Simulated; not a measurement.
Is this SnPbO3 stable against decomposition?

Level of theory: DFT PBE, scalar-relativistic, plane waves, PAW. All cells share a 420 eV cutoff and Γ-centred k meshes spaced at most about 0.3 Å⁻¹ (2π included). No spin polarisation.

Formation energies are uncorrected and refer to the elements' standard structures at the same level (O₂ as a molecule). The references include grey tin.

These are static total energies at zero pressure. Spin–orbit coupling, which can matter for Pb, is left out.

The competitors are the elements and 15 reference phases of this chemical system (from databases or known types, among them Pb2O, Pb2O3, Pb3O4, PbO, PbO2, Sn2O, Sn3O, Sn3O4), relaxed at the same level; other known phases may be missing.

The candidate was reached from: CsTlF3 type (Fm-3m), changed on relaxing.

```cif
data_structure
_symmetry_space_group_name_H-M 'Pm-3m'
_symmetry_Int_Tables_number 221
_cell_length_a 4.1233
_cell_length_b 4.1233
_cell_length_c 4.1233
_cell_angle_alpha 90.000
_cell_angle_beta 90.000
_cell_angle_gamma 90.000
_cell_volume 70.11
loop_
_atom_site_label
_atom_site_type_symbol
_atom_site_symmetry_multiplicity
_atom_site_Wyckoff_symbol
_atom_site_fract_x
_atom_site_fract_y
_atom_site_fract_z
_atom_site_occupancy
Sn1 Sn 1 a 0.00000 0.00000 0.00000 1
Pb1 Pb 1 b 0.50000 0.50000 0.50000 1
O1 O 3 d 0.50000 0.00000 0.00000 1
```

Question: Where does it stand against these competitors?

Answer: Not stable. Its formation energy is -1.315 eV/atom. The lowest competing mixture at this composition is this:

```
  phase         space group             source  share of atoms  ΔE_f (eV/atom)
   SnO2  P4_2/mnm (No. 136)  Materials Project          0.3000          -1.612
SnPb2O4  P4_2/mbc (No. 135)  Materials Project          0.7000          -1.355
```

The mixture lies at -1.432 eV/atom, and the candidate lies 117 meV/atom above it. The same end was reached from a Materials Project cell. It is metastable at best. Whether it is a true minimum wasn't tested by phonons. The Crystallography Open Database lists this formula in another space group (No. 227). It has the cubic perovskite type.
